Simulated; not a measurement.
Level of theory: DFT PBE, scalar-relativistic, plane waves, PAW. All cells share a 420 eV cutoff and Γ-centred k meshes spaced at most about 0.3 Å⁻¹ (about 0.25 or finer for metals, 2π included). No spin polarisation.

Each guess is relaxed in cell and atoms at zero pressure, on a coarse mesh first where it starts far from rest and then on a converged one. The steps can't lower the symmetry of the start, but it can rise. Energies are static (0 K, no zero-point motion).

Two unrelaxed guesses for ScB₂N₃:

Guess 1.

```
Sc B N
1.0
     2.80973    0.00000    0.00000
    -1.40486    2.43330    0.00000
     0.00000    0.00000   17.21861
Sc B N
2 4 6
Direct
  0.00000 0.00000 0.75000
  0.00000 0.00000 0.25000
  0.33333 0.66667 0.43054
  0.66667 0.33333 0.93054
  0.33333 0.66667 0.06946
  0.66667 0.33333 0.56946
  0.66667 0.33333 0.36616
  0.33333 0.66667 0.86616
  0.33333 0.66667 0.63384
  0.66667 0.33333 0.13384
  0.00000 0.00000 0.50000
  0.00000 0.00000 0.00000
```

Guess 2.

```
Sc B N
1.0
     4.70791    0.00000    0.00000
    -2.35395    4.07717    0.00000
     0.00000    0.00000    3.62273
Sc B N
1 2 3
Cartesian
  0.0000 0.0000 0.0000
  2.3540 1.3590 0.0000
  0.0000 2.7181 0.0000
  -1.1770 2.0386 1.8114
  1.1770 2.0386 1.8114
  2.3540 0.0000 1.8114
```

Problem. Do they relax into the same structure? If not, which is lower?

Solution. No. Guess 1 ends lower, by 0.74 eV/atom. Guess 1: P6_3/mmc at 9.8 Å³/atom → P6_3/mmc (MAX phase (312) type) at 7.3 Å³/atom; Guess 2: P6/mmm at 11.6 Å³/atom → P6/mmm at 7.8 Å³/atom. The shortest distance is 1.79 Å (B–N) in the end of guess 1 and 1.82 Å (B–N) in the end of guess 2. End of guess 1. Conventional cell: a = 2.710 Å, c = 13.691 Å. Sc is surrounded by 6 N at 2.15 Å and 6 Sc at 2.71 Å; B has 3 N at 1.79 Å and 3 N at 1.90 Å; around N on a site of symmetry 3m lie 3 B at 1.79 Å and 3 Sc at 2.15 Å; 1 more site not described. End of guess 2. Conventional cell: a = 4.736 Å, c = 2.394 Å. Sc is surrounded by 2 Sc at 2.39 Å, 12 N at 2.65 Å and 6 B at 2.73 Å; around B lie 6 N at 1.82 Å, 2 B at 2.39 Å, 3 B at 2.73 Å and 3 Sc at 2.73 Å; N is surrounded by 4 B at 1.82 Å, 6 N at 2.37–2.39 Å and 4 Sc at 2.65 Å.

Ends held by symmetry can be saddle points. Neither end is the lowest form computed: that has space group P-62m (No. 189) and lies 1.51 eV/atom below the better end. Even the lowest of the cells shown lies +0.21 eV/atom against the elements. Some candidate types were left out of the draw beforehand, so a known form may be missing.
